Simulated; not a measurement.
# Structure optimisation: cadmium, fcc

Method: DFT, PBE, plane waves (420 eV) with PAW, scalar-relativistic.

k-point mesh 12×12×12, Fermi-Dirac smearing 0.1 eV, no spin polarisation. Cell and atoms relax.

Starting structure:

```yaml
crystal:
  lattice:
    - [0.0, 2.2099191412, 2.2099191412]
    - [2.2099191412, 0.0, 2.2099191412]
    - [2.2099191412, 2.2099191412, 0.0]
  atoms:
    - { symbol: Cd, position: [0.0, 0.0, 0.0] }
hamiltonian:
  xc: pbe
  pseudopotentials:
    kind: paw
    paw:
      Cd: "pseudopotentials/Cd.paw"
basis:
  ecutwfc: 420
  fft_grid_basis: typed
kpoints:
  mp_grid: { grid: [12, 12, 12], shift: [0, 0, 0] }
magnetization:
  spin_polarized: false
scf:
  occupations: { method: fermi_dirac, width: 0.1 }
relax:
  max_steps: 60
  f_tol: 0.01
  cell: {}
```

The pressure at the start is 2.8 GPa. By how much does the volume change?

From 21.59 to 22.89 Å³ per atom, 6.1 %. The final cell has a = 4.507 Å.

How much energy does the relaxation gain?

10.8 meV per atom.

Path of the relaxation (the plane waves are chosen anew near the end, which can shift the energy a little):

| step | E − E(final) (meV/atom) | V (Å³/atom) | P (GPa) | max force (eV/Å) |
| --- | --- | --- | --- | --- |
| 0 | 10.84 | 21.585 | 2.85 | 0.000 |
| 1 | 0.44 | 22.861 | 0.07 | 0.000 |
| 2 | 0.44 | 22.893 | 0.01 | 0.000 |
| 3 | 0.00 | 22.893 | -0.01 | 0.000 |

Run time: the PBE relaxation behind this took 10 s (wall time) on one thread (processor not recorded). The program was a development build.
